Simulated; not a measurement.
## LiIn: Core-level photoemission

Cell: a structure deposited in the COD, its atoms then relaxed with PBE in this cell, repeated to a supercell; a hole's nearest image is 6.8 Å away.

Space group Fd-3m:1 (No. 227); a = 6.7860 Å.

| site | Wyckoff | site symmetry | x | y | z |
| --- | --- | --- | --- | --- | --- |
| Li1 | 8a | -43m | 0.0000 | 0.0000 | 0.0000 |
| In9 | 8b | -43m | 0.5000 | 0.5000 | 0.5000 |

One atom of each set is listed.

The numbers come from a DFT calculation (PBE, plane waves and PAW, scalar-relativistic, 420 eV cutoff, Γ-centred 4×4×4 k-points, Fermi–Dirac smearing 0.05 eV).

Each value is a total-energy difference between the cell with one core hole and the ground state (ΔSCF), counted from the Fermi energy. 

Question: Give the In 3d lines of each distinct site.

Answer: 

```
 line  atom                           first shell  E_B (eV)  j = l + ½ / j = l − ½ (eV)
In 3d     9  10 Li at 2.94–3.39 Å, 4 In at 2.94 Å     443.7               440.7 / 448.2
```

For p, d and f shells E_B is the weighted mean of the two lines, whose splitting comes from the free atom's Dirac orbitals.

Absolute PBE values can be off by an eV or more, and the 3d and 4f lines of heavy atoms by several eV. Multiplets, satellites and widths aren't calculated.

Cost: the run behind this (16 atoms in its input) took 41 s on one thread of Intel Xeon 6975P-C (Granite Rapids). Command: `dft run input.yaml --threads 1 --pin off --max-ram 2560MiB --backend cpu --events-out ev --progress --plain --runs-dir out`. The host was shared, and the program was a development build.
